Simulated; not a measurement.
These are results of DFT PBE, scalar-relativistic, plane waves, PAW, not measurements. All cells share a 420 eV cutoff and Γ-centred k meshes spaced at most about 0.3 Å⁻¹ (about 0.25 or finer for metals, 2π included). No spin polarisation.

All energies are static (0 K, no zero-point motion).

Two forms of Ge₂Bi₂O were relaxed alike.

A.

Space group Cmc2_1 (No. 36). a = 11.732 Å, b = 7.176 Å, c = 6.996 Å, α = 90.00°, β = 90.00°, γ = 90.00°
```
atom  site  symmetry       x       y       z
  Ge    8b         1  0.6358  0.3467  0.2292
  Bi    8b         1  0.6409  0.7258  0.3323
   O    4a       m..  0.5000  0.2484  0.3165
```

B.

Space group P-3m1 (No. 164). a = 4.370 Å, b = 4.370 Å, c = 9.260 Å, α = 90.00°, β = 90.00°, γ = 120.00°
| atom | site | symmetry | x | y | z |
| --- | --- | --- | --- | --- | --- |
| Ge | 2c | 3m. | 0.0000 | 0.0000 | 0.1929 |
| Bi | 2d | 3m. | 0.6667 | 0.3333 | 0.6741 |
| O | 1a | -3m. | 0.0000 | 0.0000 | 0.0000 |

Task: Which form is favoured at zero pressure, and by what margin per atom?

Result: B is lower, by 12 meV/atom. A has space group Cmc2_1 (No. 36), 29.4 Å³/atom and no gap on its mesh; B has space group P-3m1 (No. 164), 30.6 Å³/atom and no gap. In A, Ge has 1 O at 1.85 Å and 3 Bi at 2.81–2.85 Å; around Bi lie 3 Ge at 2.81–2.85 Å; O has 2 Ge at 1.85 Å. In B, Ge is surrounded by 1 O at 1.79 Å and 3 Bi at 2.81 Å; around Bi lie 3 Ge at 2.81 Å; O has 2 Ge at 1.79 Å. Both come from invented guesses.

The k mesh leaves some 4 meV/atom of noise in the energy of each metallic cell. No dispersion correction is applied, so the spacing and binding between layers, chains or molecules are poorly described (P-3m1), and this can change margins and order among such cells. Spin–orbit coupling, which can matter for Bi, is left out. Cells relaxed within their symmetry can be saddle points.
